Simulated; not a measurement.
## Relaxing Ni3I

Computed with DFT PBE, scalar-relativistic, plane waves, PAW. Cutoff 420 eV, Γ-centred k mesh, Gaussian smearing, no spin polarisation in the final step.

Ni3I was placed on the BiF3 (D0_3) structure type (Fm-3m, No. 225), with I in place of Bi, Ni in place of F, at a guessed volume.

```xyz
4
Lattice="0.0000 3.4467 3.4467 3.4467 0.0000 3.4467 3.4467 3.4467 0.0000" Properties=species:S:1:pos:R:3 pbc="T T T"
Ni    3.4467    3.4467    3.4467
Ni    1.7233    1.7233    1.7233
Ni    5.1700    5.1700    5.1700
I     0.0000    0.0000    0.0000
```

Cell and atoms relax at zero pressure; the relaxation can't lower the symmetry of the start. After a coarse first stage the cell is made exact in the group found at 0.06 Å.

The zero of energy is the elements' standard structures at the same level; no fitted shifts are applied.

(1) Which crystal results?

(2) What are its volume, energy, density and gap?

Answers

(1) It keeps Fm-3m (No. 225). The result has the BiF3 (D0_3) structure. Conventional cell: a = 6.068 Å. Ni on Wyckoff site b (1 atom of the primitive cell) is coordinated by 8 Ni at 2.63 Å and 6 I at 3.03 Å; Ni on Wyckoff site c (2 atoms of the primitive cell) is coordinated by 4 I at 2.63 Å, 4 Ni at 2.63 Å and 6 Ni at 3.03 Å; I is coordinated by 8 Ni at 2.63 Å and 6 Ni at 3.03 Å.

Space group Fm-3m (No. 225). a = 6.068 Å, b = 6.068 Å, c = 6.068 Å, α = 90.00°, β = 90.00°, γ = 90.00°
```csv
atom,site,symmetry,x,y,z
Ni,4b,m-3m,0.5000,0.0000,0.0000
Ni,8c,-43m,0.2500,0.7500,0.7500
I,4a,m-3m,0.0000,0.0000,0.0000
```

(2) The volume per atom is 13.96 Å³. The density is 9.01 g/cm³ and the energy over the elements is 0.58 eV/atom. The gap on the 14×14×14 mesh is 0 eV (a metal).

The final run used a 14×14×14 mesh on its 4-atom cell and 0.10 eV smearing. The k mesh leaves about 4 meV/atom of noise in metals. Spin–orbit coupling is left out. Symmetry constrained the relaxation, so the result can be a saddle point.

Cost: 4 runs of about 1.7 core-minutes in all, on Arm Neoverse V1 (shared hosts).